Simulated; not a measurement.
# GeSe2 (CdI2 type) from LDA to hybrids

All numbers come from an electronic-structure code. The calculation is non-magnetic, and the structure need not be a phase that has been made.

GeSe2 built on the CdI2 prototype, relaxed with r2SCAN+rVV10. The symmetry is P-3m1 (No. 164, trigonal); conventional cell a = 3.598 Å, c = 6.146 Å, 22.97 Å³ an atom. Ge is surrounded by 6 Se at 2.56 Å; Se is surrounded by 3 Ge at 2.56 Å.

```
Ge Se
1.0
     3.59832    0.00000    0.00000
    -1.79916    3.11624    0.00000
     0.00000    0.00000    6.14616
Ge Se
1 2
Direct
  0.00000 0.00000 0.00000
  0.33333 0.66667 0.24238
  0.66667 0.33333 0.75762
```

Gaps on the r2SCAN+rVV10 cell, each the least over its mesh and the special points:

| level | k mesh | gap (eV) | kind | edges | least direct gap (eV) | rough cost |
| --- | --- | --- | --- | --- | --- | --- |
| LDA | 12×12×4 | none (overlap 0.26) | – | – | – | 14 core-seconds |
| PBE | 12×12×4 | none (overlap 0.15) | – | – | – | 18 core-seconds |
| PBE+SOC | 12×12×4 | none (overlap 0.16) | – | – | – | 2.3 core-minutes |
| r2SCAN | 12×12×4 | 0.09 | indirect | Γ–M (0.30) → L–M (0.30) | 0.77 | 40 core-seconds |
| HSE06 | 6×6×4 | 0.41 | indirect | Γ–M (0.30) → L–M (0.30) | 1.14 | 7 core-minutes |

All runs use a smearing of 0.02 eV.
Wave cutoffs: 420 eV, 500 eV (r2SCAN).
Points off the special ones are mesh points or PBE's searched band edges, reused at the other levels. Set aside, since their points miss a band edge that the other levels read or their mesh is too coarse: HSE06+SOC.
Costs come from shared machines and give only the order; PBE's includes the band path. The runs had 2 threads of Arm Neoverse N1, on a shared host.

With HSE06 the valence top lies at Γ–M (0.30 of the way from Γ) and the conduction bottom at L–M (0.30 of the way from L), 0.41 eV higher; the smallest vertical gap, at L–M (0.30 of the way from L), is 1.14 eV. With PBE+SOC the bands overlap by 0.16 eV (counted from 1, band 46 peaks at Γ–M (0.30 of the way from Γ) and band 47 bottoms out at L–M (0.30 of the way from L)): no gap.

The levels disagree on the kind of gap: indirect with r2SCAN, HSE06; no gap with LDA, PBE, PBE+SOC.

Only the levels marked +SOC include spin-orbit coupling.

Where bands overlap the cell is a metal at that level, and these k meshes limit energies, forces and stress. Overlaps of a few tenths of an eV in semilocal functionals can be an artefact that a hybrid or GW lifts.

The meshes of the hybrids are coarse, so their gaps aren't converged to the digits shown.
